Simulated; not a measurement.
# Structure optimisation: zinc, bcc

Computed with DFT, RPBE, plane waves (420 eV) with PAW, scalar-relativistic. The PAW files were generated under PBE, with cores re-solved for the functional.

k-point mesh 14×14×14, Fermi-Dirac smearing 0.1 eV, no spin polarisation. Cell and atoms relax.

Starting structure:

```yaml
crystal:
  lattice:
    - [-1.56085, 1.56085, 1.56085]
    - [1.56085, -1.56085, 1.56085]
    - [1.56085, 1.56085, -1.56085]
  atoms:
    - { symbol: Zn, position: [0.00000, 0.00000, 0.00000] }
```

Task: The pressure at the start is 3.6 GPa. By how much does the volume change?

Result: From 15.21 to 16.11 Å³ per atom, 5.9 %. The final cell has a = 3.182 Å.

Task: How much energy does the relaxation gain?

Result: 9.5 meV per atom.

Path of the relaxation (the plane waves are chosen anew near the end, which can shift the energy a little):

| step | E − E(final) (meV/atom) | V (Å³/atom) | P (GPa) | max force (eV/Å) |
| --- | --- | --- | --- | --- |
| 0 | 9.53 | 15.211 | 3.63 | 0.000 |
| 1 | 1.71 | 15.765 | 1.24 | 0.000 |
| 2 | 0.66 | 16.070 | 0.15 | 0.000 |
| 3 | 0.67 | 16.112 | 0.01 | 0.000 |
| 4 | 0.00 | 16.112 | -0.01 | 0.000 |

Timing: the RPBE relaxation behind this took 3.7 s on 2 threads (processor not recorded). The program was a development build.
